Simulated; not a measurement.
Method: DFT PBE, scalar-relativistic, plane waves, PAW. All cells share a 420 eV cutoff and Γ-centred k meshes spaced at most about 0.3 Å⁻¹ (about 0.25 or finer for metals, 2π included). No spin polarisation.

Temperature and zero-point effects are left out.

Compare these two cells of NaTa3O2, each relaxed at this level.

A. Space group P-3m1 (No. 164), trigonal, a = 3.040 Å, c = 10.487 Å. Na has 6 O at 2.38 Å, 6 Na at 3.04 Å and 6 Ta at 3.38 Å; around Ta on a site of symmetry -3m lie 12 Ta at 2.94–3.04 Å; Ta on a site of symmetry 3m has 3 O at 2.17 Å, 9 Ta at 2.94–3.04 Å and 3 Na at 3.38 Å; O has 3 Ta at 2.17 Å and 3 Na at 2.38 Å.

B. Space group C2/m (No. 12), monoclinic, a = 9.855 Å, b = 3.194 Å, c = 5.565 Å, β = 103.9°. Na is surrounded by 4 O at 2.35 Å, 10 Ta at 3.14–3.21 Å and 2 Na at 3.19 Å; around Ta on a site of symmetry 2/m lie 2 O at 2.24 Å, 4 Ta at 2.84 Å, 4 Ta at 3.08–3.19 Å and 4 Na at 3.21 Å; Ta on a site of symmetry m has 2 O at 2.16 Å, 1 O at 2.33 Å, 4 Ta at 2.84–2.86 Å, 3 Ta at 3.08–3.19 Å, 3 Na at 3.14–3.16 Å and 2 Ta at 3.59 Å; O is surrounded by 4 Ta at 2.16–2.33 Å, 2 Na at 2.35 Å and 2 O at 2.71 Å.

**Question.** Which is lower in energy, and by how much?

**Answer.** A is lower, by 0.39 eV/atom. A has space group P-3m1 (No. 164), 14.0 Å³/atom and no gap on its mesh; B has space group C2/m (No. 12), 14.2 Å³/atom and no gap. Counting O atoms around Na and Ta (those within 1.25 times the shortest such distance or 1.15 times the sum of covalent radii, 1.27 where that leaves under three; the shortest distance is added where it exceeds 1.18 times the sum of covalent radii; a slash parts the counts of unlike sites), A has Na 6, Ta 3/6 from 4.0 Å and B has Na 4, Ta 2/3. Both come from invented guesses.

These runs have no spin–orbit coupling, which can matter for Ta. Cells relaxed within their symmetry can be saddle points.
